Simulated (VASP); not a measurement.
GaAs, 4 atoms in the cell. It takes space group P6_3mc (No. 186, hexagonal). Conventional cell: a = 4.050 Å, b = 4.050 Å, c = 6.675 Å, α = 90.00°, β = 90.00°, γ = 120.00°. Ga (site symmetry 3m) is surrounded by 4 As at 2.48 to 2.50 Å. Around As (site symmetry 3m) lie 4 Ga at 2.48 to 2.50 Å. Measurements of this composition are mostly on another form, of space group No. 216.

* Program: VASP 6.6.1
* Task: electric field gradients
* Functional: PBE
* Potentials or basis: VASP PAW PBE potentials, release 64 (Ga_d, As)
* Cutoff: 520 eV
* k mesh: 9 × 9 × 5
* Occupations: fermi-dirac, width 0.05 eV
* Spin: no spin polarisation
* Dipole correction: no
* Further INCAR settings: ALGO = Normal; EDIFF = 1e-08; NBANDS = 26

Potentials or basis: VASP PAW PBE potentials, release 64 (Ga_d, As).

Launch:

```sh
$ cat potpaw_PBE.64/Ga_d/POTCAR potpaw_PBE.64/As/POTCAR > POTCAR
$ mpirun -np 1 vasp_std > vasp.out
```

Hardware: 1 thread of Intel(R) Xeon(R) Platinum 8259CL CPU @ 2.50GHz (Skylake/Cascade Lake), on a shared host.

Q: Estimate the wall time of this run.

A: Wall time 84 s on 1 thread of Intel(R) Xeon(R) Platinum 8259CL CPU @ 2.50GHz (Skylake/Cascade Lake), on a shared host, peak memory 0.24 GiB. Counts: scf iterations 17, k points 36.
